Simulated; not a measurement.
SnS2 (CdI2 type), relaxed with r2SCAN+rVV10. It is trigonal, P-3m1 (No. 164); a = 3.661 Å, c = 5.962 Å in the conventional setting, 23.06 Å³ an atom. Sn has 6 S at 2.57 Å; S has 3 Sn at 2.57 Å.

The axes x, y and z are those of this cell:
```
Sn S
1.0
     3.66075    0.00000    0.00000
    -1.83038    3.17031    0.00000
     0.00000    0.00000    5.96178
Sn S
1 2
Direct
  0.00000 0.00000 0.00000
  0.33333 0.66667 0.24559
  0.66667 0.33333 0.75441
```

Unstrained: With PBE the valence top lies at Γ–K (0.23 of the way from Γ) and the conduction bottom at k = (0, 0.464, 0.323), 1.432 eV higher; the smallest vertical gap, at k = (0, -1/2, 1/4), is 1.917 eV. With r2SCAN the valence top lies at Γ–K (0.23 of the way from Γ) and the conduction bottom at k = (0, 0.464, 0.323), 1.750 eV higher; the smallest vertical gap, at k = (0, -1/2, 1/4), is 2.249 eV. With HSE06 the valence top lies at Γ–K (0.23 of the way from Γ) and the conduction bottom at k = (0, 0.464, 0.323), 2.315 eV higher; the smallest vertical gap, at k = (0, -1/2, 1/4), is 2.766 eV. Meshes: PBE 12×12×4, r2SCAN 12×12×4, HSE06 6×6×4. Strains are changes of length per length. After each strain the atoms were relaxed again with r2SCAN+rVV10 within the symmetry that the strain leaves, so tilts or polar shifts that break it weren't tested; points keep the names that they have in the unstrained zone. The values are computed, spin-unpolarised, and not measurements.

(1) Apply epitaxial -0.34 % in the xy plane, free normal strain +0.17 %. How far does the gap move, against the unstrained cell?

Answers

(1) PBE: the gap goes from 1.432 to 1.457 eV (+0.025 eV); the edges go from Γ–K (0.23) → (0, 0.464, 0.323) to Γ–K (0.27) → (0, 0.464, 0.328). r2SCAN: the gap goes from 1.750 to 1.778 eV (+0.028 eV); the edges go from Γ–K (0.23) → (0, 0.464, 0.323) to Γ–K (0.27) → (0, 0.464, 0.328).

Spin-orbit coupling is left out, which matters wherever the heavy atoms make up the band edges.

Where an edge lies off the special points, it is a point of the mesh or the k point where a search put PBE's edge or least direct gap, reused for the other functionals, whose own edges may lie a little apart.

Coordinates of k points refer to the reciprocal vectors of the primitive cell of the runs.

The meshes of the hybrids are coarse, so their gaps aren't converged to the digits shown.

Wall time of the runs with 3 atoms in the input: PBE single point (2 runs), 3.2 to 5.8 s each on 2 to 4 threads; r2SCAN single point (2 runs), 7.5 to 9.5 s each on 2 to 4 threads; HSE06 single point, 1.7 min on 2 threads. They ran on Arm Neoverse V1 (where recorded). Launch command of the longest: `dft run input.yaml --threads 2 --pin off --max-ram 2211MiB --backend cpu --events-out ev --progress --plain --runs-dir out`. This isn't a like-for-like benchmark. Some hosts were shared, so the times are rough. The program was a development build.
